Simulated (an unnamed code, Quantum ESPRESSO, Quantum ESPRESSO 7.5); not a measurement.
**Pb chain with one Pt atom in line: ballistic transmission**

How well does the junction conduct in the ballistic limit? It is: Pb chain with one Pt atom in line.

Program: Quantum ESPRESSO 7.5. Level of theory: plane-wave DFT, PBE, GBRV ultrasoft pseudopotentials (cross-check by the unnamed code with PAW datasets). Results are calculated unless marked as measured.

### 1. Starting point

The cell holds 11 atoms: 10 Pb and 1 Pt. Its edges and angles: a = 7.500 Å, b = 7.500 Å, c = 31.391 Å, α = 90.0°, β = 90.0°, γ = 90.0°. Regions: left lead, 5 atoms (5 Pb); channel, 1 atom (1 Pt); right lead, 5 atoms (5 Pb). Vacuum lies along a and b. The structure is stacked along c, and the current runs across the ab planes.

Coordinates:

```cif
data_structure
_symmetry_space_group_name_H-M 'P 1'
_symmetry_Int_Tables_number 1
_cell_length_a 7.5000
_cell_length_b 7.5000
_cell_length_c 31.3910
_cell_angle_alpha 90.000
_cell_angle_beta 90.000
_cell_angle_gamma 90.000
_cell_volume 1765.74
loop_
_atom_site_label
_atom_site_type_symbol
_atom_site_fract_x
_atom_site_fract_y
_atom_site_fract_z
_atom_site_occupancy
Pb1 Pb 0.50000 0.50000 0.00000 1
Pb2 Pb 0.50000 0.50000 0.09238 1
Pb3 Pb 0.50000 0.50000 0.18477 1
Pb4 Pb 0.50000 0.50000 0.27715 1
Pb5 Pb 0.50000 0.50000 0.36953 1
Pt6 Pt 0.50000 0.50000 0.45381 1
Pb7 Pb 0.50000 0.50000 0.53808 1
Pb8 Pb 0.50000 0.50000 0.63047 1
Pb9 Pb 0.50000 0.50000 0.72285 1
Pb10 Pb 0.50000 0.50000 0.81523 1
Pb11 Pb 0.50000 0.50000 0.90762 1
```

### 2. SCF with pw.x

One periodic cell holds a stretch of lead, the junction and more lead; the atoms stay as built.

Contents of scf.in:

```
&control
  prefix = 'scf'
  outdir = './out'
  pseudo_dir = './pseudo'
  calculation = 'scf'
  tprnfor = .true.
/
&system
  ibrav = 0
  nat = 11
  ntyp = 2
  ecutwfc = 34
  ecutrho = 170
  occupations = 'smearing'
  smearing = 'mv'
  degauss = 0.01
/
&electrons
  conv_thr = 1e-07
  mixing_beta = 0.25
  electron_maxstep = 120
  mixing_mode = 'local-TF'
/
ATOMIC_SPECIES
  Pb  207.2000  pb_pbe_v1.uspp.F.UPF
  Pt  195.0840  pt_pbe_v1.4.uspp.F.UPF
CELL_PARAMETERS angstrom
  7.50000000000000 0.00000000000000 0.00000000000000
  0.00000000000000 7.50000000000000 0.00000000000000
  0.00000000000000 0.00000000000000 31.39100000000000
ATOMIC_POSITIONS crystal
  Pb  0.500000000000 0.500000000000 0.000000000000
  Pb  0.500000000000 0.500000000000 0.092383167150
  Pb  0.500000000000 0.500000000000 0.184766334300
  Pb  0.500000000000 0.500000000000 0.277149501449
  Pb  0.500000000000 0.500000000000 0.369532668599
  Pt  0.500000000000 0.500000000000 0.453808416425
  Pb  0.500000000000 0.500000000000 0.538084164251
  Pb  0.500000000000 0.500000000000 0.630467331401
  Pb  0.500000000000 0.500000000000 0.722850498551
  Pb  0.500000000000 0.500000000000 0.815233665700
  Pb  0.500000000000 0.500000000000 0.907616832850
K_POINTS automatic
  1 1 3 0 0 0
```

The run is started by

```bash
$ OMP_NUM_THREADS=1 mpirun -n 4 pw.x -nk 1 -in scf.in > scf.out
```

Log:

```text
Program PWSCF v.7.5 starts
[citation notice left out]

     Parallel version (MPI & OpenMP), running on       4 processor cores
     Number of MPI processes:                 4
     Threads/MPI process:                     1

     MPI processes distributed on     1 nodes
[...]
Current dimensions of program PWSCF are:
     Max number of different atomic species (ntypx) = 10
     Max number of k-points (npk) =  40000
     Max angular momentum in pseudopotentials (lmaxx) =  4
     Message from routine setup:
     using ibrav=0 with symmetry is DISCOURAGED, use correct ibrav instead

     R & G space division:  proc/nbgrp/npool/nimage =       4
     Subspace diagonalization in iterative solution of the eigenvalue problem:
     a serial algorithm will be used

     Parallelization info
     --------------------
     sticks:   dense  smooth     PW     G-vecs:    dense   smooth      PW
     Min         677     544    138               111513    79814   10162
     Max         678     545    139               111534    79829   10173
     Sum        2709    2177    553               446075   319277   40663

     Using Slab Decomposition

     bravais-lattice index     =            0
     lattice parameter (alat)  =      14.1729  a.u.
     unit-cell volume          =   11915.8295 (a.u.)^3
     number of atoms/cell      =           11
     number of atomic types    =            2
     number of electrons       =       156.00
     number of Kohn-Sham states=           94
     kinetic-energy cutoff     =      34.0000  Ry
     charge density cutoff     =     170.0000  Ry
     scf convergence threshold =      1.0E-07
     mixing beta               =       0.2500
     number of iterations used =            8  local-TF  mixing
     Exchange-correlation=  SLA  PW   PBX  PBC
                           (   1   4   3   4   0   0   0)

     celldm(1)=  14.172946  celldm(2)=   0.000000  celldm(3)=   0.000000
     celldm(4)=   0.000000  celldm(5)=   0.000000  celldm(6)=   0.000000

     crystal axes: (cart. coord. in units of alat)
               a(1) = (   1.000000   0.000000   0.000000 )
               a(2) = (   0.000000   1.000000   0.000000 )
               a(3) = (   0.000000   0.000000   4.185467 )

     reciprocal axes: (cart. coord. in units 2 pi/alat)
               b(1) = (  1.000000  0.000000  0.000000 )
               b(2) = (  0.000000  1.000000  0.000000 )
               b(3) = (  0.000000  0.000000  0.238922 )

     PseudoPot. # 1 for Pb read from file:
     ./pseudo/pb_pbe_v1.uspp.F.UPF
     Pseudo is Ultrasoft + core correction, Zval = 14.0
     Generated by new atomic code, or converted to UPF format
     Using radial grid of  899 points,  6 beta functions with:
                l(1) =   0
                l(2) =   0
                l(3) =   1
                l(4) =   1
                l(5) =   2
                l(6) =   2
     Q(r) pseudized with  6 coefficients,  rinner =    1.000   1.000   1.000
                                                       1.000   1.000

     PseudoPot. # 2 for Pt read from file:
     ./pseudo/pt_pbe_v1.4.uspp.F.UPF
     Pseudo is Ultrasoft + core correction, Zval = 16.0
     Generated by new atomic code, or converted to UPF format
     Using radial grid of  985 points,  6 beta functions with:
                l(1) =   0
                l(2) =   0
                l(3) =   1
                l(4) =   1
                l(5) =   2
                l(6) =   2
     Q(r) pseudized with  8 coefficients,  rinner =    1.300   1.300   1.300
                                                       1.300   1.300

     atomic species   valence    mass     pseudopotential
     Pb               14.00   207.20000     Pb( 1.00)
     Pt               16.00   195.08400     Pt( 1.00)

      8 Sym. Ops. (no inversion) found

   Cartesian axes

     site n.     atom                  positions (alat units)
         1        Pb     tau(   1) = (   0.5000000   0.5000000   0.0000000  )
         2        Pb     tau(   2) = (   0.5000000   0.5000000   0.3866667  )
         3        Pb     tau(   3) = (   0.5000000   0.5000000   0.7733333  )
         4        Pb     tau(   4) = (   0.5000000   0.5000000   1.1600000  )
         5        Pb     tau(   5) = (   0.5000000   0.5000000   1.5466667  )
         6        Pt     tau(   6) = (   0.5000000   0.5000000   1.8994000  )
         7        Pb     tau(   7) = (   0.5000000   0.5000000   2.2521333  )
         8        Pb     tau(   8) = (   0.5000000   0.5000000   2.6388000  )
         9        Pb     tau(   9) = (   0.5000000   0.5000000   3.0254667  )
        10        Pb     tau(  10) = (   0.5000000   0.5000000   3.4121333  )
        11        Pb     tau(  11) = (   0.5000000   0.5000000   3.7988000  )

     number of k points=     2  Marzari-Vanderbilt smearing, width (Ry)=  0.0100
                       cart. coord. in units 2pi/alat
        k(    1) = (   0.0000000   0.0000000   0.0000000), wk =   0.6666667
        k(    2) = (   0.0000000   0.0000000   0.0796407), wk =   1.3333333

     Dense  grid:   446075 G-vectors     FFT dimensions: (  60,  60, 250)

     Smooth grid:   319277 G-vectors     FFT dimensions: (  54,  54, 225)

     Estimated max dynamical RAM per process >     505.26 MB

     Estimated total dynamical RAM >       1.97 GB

     Check: negative core charge=   -0.000002

     Initial potential from superposition of free atoms

     starting charge     155.4765, renormalised to     156.0000

     negative rho (up, down):  3.414E-01 0.000E+00
     Starting wfcs are  102 randomized atomic wfcs

     total cpu time spent up to now is        2.5 secs

     per-process dynamical memory:   146.7 Mb

     Self-consistent Calculation

     iteration #  1     ecut=    34.00 Ry     beta= 0.25
     Davidson diagonalization with overlap
     ethr =  1.00E-02,  avg # of iterations =  3.5

     negative rho (up, down):  3.677E-01 0.000E+00

     total cpu time spent up to now is        8.3 secs

     total energy              =   -1852.34629175 Ry
     estimated scf accuracy    <      37.98476022 Ry

     iteration #  2     ecut=    34.00 Ry     beta= 0.25
[...]
negative rho (up, down):  1.479E+00 0.000E+00

[...]
total energy              =   -1848.58077607 Ry
     estimated scf accuracy    <      31.46021726 Ry

     iteration #  3     ecut=    34.00 Ry     beta= 0.25
[...]
negative rho (up, down):  7.809E-01 0.000E+00

[...]
total energy              =   -1848.88523571 Ry
     estimated scf accuracy    <      85.42848091 Ry

[...]
total energy              =   -1851.20203663 Ry
     estimated scf accuracy    <       0.36412834 Ry

     iteration #  8     ecut=    34.00 Ry     beta= 0.25
[...]
negative rho (up, down):  4.037E-01 0.000E+00

[...]
total energy              =   -1851.15424395 Ry
     estimated scf accuracy    <       0.36659586 Ry

     iteration #  9     ecut=    34.00 Ry     beta= 0.25
[...]
negative rho (up, down):  3.845E-01 0.000E+00

[...]
total energy              =   -1851.15919267 Ry
     estimated scf accuracy    <       0.15464062 Ry

     iteration # 10     ecut=    34.00 Ry     beta= 0.25
[...]
negative rho (up, down):  4.055E-01 0.000E+00

[...]
total energy              =   -1851.14866820 Ry
     estimated scf accuracy    <       0.65302792 Ry

     iteration # 11     ecut=    34.00 Ry     beta= 0.25
[...]
negative rho (up, down):  3.467E-01 0.000E+00

[...]
total energy              =   -1851.14125577 Ry
     estimated scf accuracy    <       0.08903271 Ry

     iteration # 12     ecut=    34.00 Ry     beta= 0.25
[...]
negative rho (up, down):  3.421E-01 0.000E+00

[...]
total energy              =   -1851.15036056 Ry
     estimated scf accuracy    <       0.00367482 Ry

     iteration # 13     ecut=    34.00 Ry     beta= 0.25
[...]
negative rho (up, down):  3.471E-01 0.000E+00

[...]
total energy              =   -1851.14945461 Ry
     estimated scf accuracy    <       0.00478333 Ry

     iteration # 14     ecut=    34.00 Ry     beta= 0.25
[...]
negative rho (up, down):  3.397E-01 0.000E+00

[...]
total energy              =   -1851.14916750 Ry
     estimated scf accuracy    <       0.01155525 Ry

[...]
iteration # 18     ecut=    34.00 Ry     beta= 0.25
[...]
negative rho (up, down):  3.401E-01 0.000E+00

[...]
total energy              =   -1851.15062702 Ry
     estimated scf accuracy    <       0.00020123 Ry

     iteration # 19     ecut=    34.00 Ry     beta= 0.25
[...]
negative rho (up, down):  3.404E-01 0.000E+00

[...]
total energy              =   -1851.15060715 Ry
     estimated scf accuracy    <       0.00030700 Ry

     iteration # 20     ecut=    34.00 Ry     beta= 0.25
[...]
negative rho (up, down):  3.403E-01 0.000E+00

[...]
total energy              =   -1851.15061870 Ry
     estimated scf accuracy    <       0.00003697 Ry

     iteration # 21     ecut=    34.00 Ry     beta= 0.25
[...]
negative rho (up, down):  3.402E-01 0.000E+00

[...]
total energy              =   -1851.15063564 Ry
     estimated scf accuracy    <       0.00000668 Ry

     iteration # 22     ecut=    34.00 Ry     beta= 0.25
[...]
negative rho (up, down):  3.399E-01 0.000E+00

[...]
total energy              =   -1851.15063692 Ry
     estimated scf accuracy    <       0.00000098 Ry

     iteration # 23     ecut=    34.00 Ry     beta= 0.25
[...]
negative rho (up, down):  3.399E-01 0.000E+00

[...]
total energy              =   -1851.15063716 Ry
     estimated scf accuracy    <       0.00000038 Ry

     iteration # 24     ecut=    34.00 Ry     beta= 0.25
[...]
negative rho (up, down):  3.398E-01 0.000E+00

[...]
total energy              =   -1851.15063725 Ry
     estimated scf accuracy    <       0.00000014 Ry

     iteration # 25     ecut=    34.00 Ry     beta= 0.25
[...]
negative rho (up, down):  3.397E-01 0.000E+00

[...]
End of self-consistent calculation

          k = 0.0000 0.0000 0.0000 ( 39887 PWs)   bands (ev):

   -52.5692 -51.8443 -51.8443 -18.8615 -18.7946 -18.7080 -18.5953 -18.4984
   -18.4983 -18.4978 -18.4977 -18.4536 -18.4375 -18.4375 -18.4369 -18.4369
   -18.4029 -18.4029 -18.3707 -18.3707 -18.2696 -18.2696 -18.2624 -18.2520
   -18.2513 -18.2501 -18.2494 -18.1996 -18.1990 -18.1978 -18.1974 -18.1974
   -18.1973 -18.1826 -18.1806 -18.1565 -18.1545 -18.1211 -18.1211 -18.0940
   -18.0836 -18.0835 -18.0823 -18.0822 -18.0213 -18.0213 -17.9865 -17.9865
   -17.9703 -17.9703 -17.9031 -17.8112 -17.7439 -10.8178 -10.6994 -10.5626
   -10.2772 -10.0225  -9.4640  -9.0710  -8.2919  -7.8317  -7.1459  -4.1831
    -3.0269  -3.0269  -2.9055  -2.7827  -2.0664  -1.9631  -1.9631  -1.8699
    -1.8615  -1.7709  -1.7709  -1.6169  -1.6169  -1.1524  -1.1524  -0.9900
    -0.9900  -0.6058  -0.3146  -0.2683  -0.2683  -0.0683  -0.0683   0.7452
     0.7452   0.9519   0.9519   1.3150   1.4482   1.4530

          k = 0.0000 0.0000 0.0796 ( 39906 PWs)   bands (ev):

   -52.5692 -51.8443 -51.8443 -18.8596 -18.8017 -18.6925 -18.6127 -18.4984
   -18.4983 -18.4978 -18.4977 -18.4413 -18.4396 -18.4396 -18.4343 -18.4343
   -18.4038 -18.4038 -18.3701 -18.3701 -18.2713 -18.2699 -18.2699 -18.2520
   -18.2513 -18.2501 -18.2494 -18.1996 -18.1990 -18.1978 -18.1973 -18.1972
   -18.1972 -18.1826 -18.1806 -18.1565 -18.1545 -18.1213 -18.1213 -18.0881
   -18.0836 -18.0835 -18.0823 -18.0822 -18.0212 -18.0212 -17.9867 -17.9867
   -17.9702 -17.9702 -17.9074 -17.8082 -17.7448 -10.8132 -10.7186 -10.5208
   -10.3398  -9.9488  -9.5574  -8.9592  -8.4208  -7.7106  -7.2012  -4.0840
    -3.3594  -3.0269  -3.0269  -2.2641  -1.9785  -1.9519  -1.9519  -1.8699
    -1.8615  -1.8182  -1.8182  -1.5251  -1.5251  -1.3046  -1.3046  -1.2928
    -0.8124  -0.8124  -0.4751  -0.4751   0.1482   0.1482   0.4181   0.5383
     0.5383   1.1231   1.1231   1.3163   1.3962   1.3962

     the Fermi energy is    -1.2930 ev

!    total energy              =   -1851.15063729 Ry
     estimated scf accuracy    <       0.00000007 Ry
     smearing contrib. (-TS)   =      -0.00275828 Ry
     internal energy E=F+TS    =   -1851.14787901 Ry

     The total energy is F=E-TS. E is the sum of the following terms:
     one-electron contribution =   -1669.61812042 Ry
     hartree contribution      =     879.76045601 Ry
     xc contribution           =    -689.59507306 Ry
     ewald contribution        =    -371.69514155 Ry

     convergence has been achieved in  25 iterations

     negative rho (up, down):  3.397E-01 0.000E+00

     Forces acting on atoms (cartesian axes, Ry/au):

     atom    1 type  1   force =     0.00000000    0.00000000   -0.00239189
     atom    2 type  1   force =     0.00000000    0.00000000   -0.00495563
     atom    3 type  1   force =     0.00000000    0.00000000    0.00939839
     atom    4 type  1   force =     0.00000000    0.00000000   -0.00717869
     atom    5 type  1   force =     0.00000000    0.00000000    0.03149919
     atom    6 type  2   force =     0.00000000    0.00000000    0.00001842
     atom    7 type  1   force =     0.00000000    0.00000000   -0.03144575
     atom    8 type  1   force =     0.00000000    0.00000000    0.00721822
     atom    9 type  1   force =     0.00000000    0.00000000   -0.00943708
     atom   10 type  1   force =     0.00000000    0.00000000    0.00491913
     atom   11 type  1   force =     0.00000000    0.00000000    0.00235569

     Total force =     0.048188     Total SCF correction =     0.000634

[...]
=------------------------------------------------------------------------------=
   JOB DONE.
=------------------------------------------------------------------------------=
```

The job ended after 2.5 min (4 MPI ranks of Arm Neoverse V2, shared host; peak memory 1.9 GiB; 9.9 min of CPU time).

Numbers from this step:

| Quantity | Value |
| --- | --- |
| free energy | -25186.1875 eV |
| Fermi energy | -1.293 eV |

The program's own clock; routines nest. Time by routine:

| routine | wall time (s) | calls |
| --- | --- | --- |
| PWSCF | 148.7 | 1 |
| electrons | 144.6 | 1 |
| c_bands | 86.01 | 25 |
| cegterg | 84.32 | 50 |
| h_psi | 52.56 | 280 |
| fftw | 44.03 | 25754 |
| vloc_psi | 38.36 | 280 |
| sum_band | 28.93 | 25 |
| newd | 16.27 | 26 |
| mix_rho | 12.08 | 25 |
| calbec | 10.33 | 338 |
| ffts | 7.55 | 2999 |
| h_psi:calbec | 6.88 | 280 |
| add_vuspsi | 6.84 | 280 |

The run needed 25 iterations to bring the estimated error under 1e-07 Ry; the largest force on any atom, held or free, is 0.81 eV/Å.

(Continued in part 2 of 4.)

[Logs are printed without paths, hosts, clocks, repeated set-up lines and the standing remarks that a program may print on its own settings, such as how far it seeks lower states.]

[Hosts, paths, dates, database ids (printed as entryN), source tags and the programs' standing remarks are cut or masked in the printed files.]

[Maps of the electrostatic potential energy from the unnamed code leave out the sawtooth potential of an applied field or a dipole correction, so their vacuum need not be flat; planar profiles and work functions include it.]
